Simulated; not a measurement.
A trial cell of SrBi₃, before relaxation:

```
Sr Bi
1.0
     6.22039    0.00000    0.00000
    -3.11019    5.38701    0.00000
     0.00000    0.00000    3.19241
Sr Bi
1 3
Direct
  0.00000 0.00000 0.50000
  0.50000 0.00000 0.00000
  0.50000 0.50000 0.00000
  0.00000 0.50000 0.00000
```

The calculation used an electronic-structure code, DFT PBE, scalar-relativistic, plane waves, PAW. Cutoff 420 eV, Gaussian smearing, Γ-centred meshes. Cell and atoms relax first on a coarse mesh and then on a finer one. In between, the cell is made exact in the group found at 0.06 Å. In metals the finer mesh still leaves noise of several meV/atom or more. The steps can't lower the symmetry of their start. No spin polarisation.

A guess keeps its type if space group and coordination stay and the shape of the cell changes little (axis ratios within about 15 %, angles within 6°); the volume may change.

Question: Will the relaxed cell still be of the starting type?

Answer: It keeps its type. The symmetry stays P6/mmm (No. 191). The volume per atom grows by 28.1 %, from 26.7 to 34.2 Å³. The shortest distance goes from 3.11 Å (Bi–Bi) to 3.34 Å (Bi–Bi). The ratio c/a of the conventional cell changes by a factor of 1.04. Counting neighbours within 15 % of an atom's shortest distance, the start has Bi 10, Sr 14 and the end Bi 10, Sr 14.

The last run used a 12×12×14 mesh (in the run's order of axes) for its 4-atom cell and Gaussian smearing of 0.10 eV. Spin–orbit coupling, which can matter for Bi, is left out. Symmetry constrained the relaxation, so the result can be a saddle point.

Wall-clock times with 4 atoms in the input, where recorded: PBE single point, 3.2 s; PBE cell relaxation (2 runs), 15 s to 3.4 min each. They ran on one thread of Arm Neoverse V1. Launch command: `dft run input.yaml --threads 1 --pin off --max-ram 2048MiB --backend cpu --events-out ev --progress --plain --runs-dir out`. The times give a sense of scale, and aren't a controlled comparison. The hosts were shared, and the program was a development build.
